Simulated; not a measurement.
# Hg₂H₃F (P4mm) at 4 levels of theory

One geometry, relaxed with PBE; plane waves with PAW potentials, scalar-relativistic unless the row names spin-orbit coupling. No spin polarisation but for the spin–orbit row. Gaps are the least over mesh and band path; pressure is positive in compression, and isn't given for hybrids.

```xyz
6
Lattice="4.1955 0.0000 0.0000 0.0000 4.1955 0.0000 0.0000 0.0000 7.6264" Properties=species:S:1:pos:R:3 pbc="T T T"
Hg    0.0000    0.0000    0.0775
Hg    2.0977    2.0977    1.7769
H     2.0977    2.0977    5.0361
H     2.0977    2.0977    5.7885
H     0.0000    0.0000    5.0912
F     0.0000    0.0000    4.1482
```

```csv
level,cutoff (eV),k mesh,gap (eV),pressure (GPa)
PBE,420,6×6×4,2.55,0.0
```

What comes out on the same cell with PBEsol, HSE06, PBE with spin-orbit coupling?

| level | cutoff (eV) | k mesh | gap (eV) | pressure (GPa) |
| --- | --- | --- | --- | --- |
| PBEsol | 420 | 6×6×4 | 2.48 | -0.9 |
| HSE06 | 420 | 4×4×4 | 2.90 | - |
| PBE with spin-orbit coupling | 420 | 6×6×4 | 2.39 | -0.1 |

Spin-orbit coupling matters for the bands of heavy elements and enters only rows that name it. The cell holds layers, chains or molecules and no dispersion correction was added, so their binding is poorly described.

It was reached by relaxing an invented guess, and it needn't be the stable form of this composition.

Wall times with 6 atoms in the input, where recorded: PBE cell relaxation (2 runs), 17 to 28 s each; PBEsol single point, 1.7 min; PBE single point, 1.8 min; PBE single point with spin-orbit coupling, 2 min; HSE06 single point, 11 min. They ran on one thread of Intel Xeon Platinum 8488C (Sapphire Rapids). This isn't a like-for-like benchmark. The hosts were shared, so the times are rough. The program was a development build.
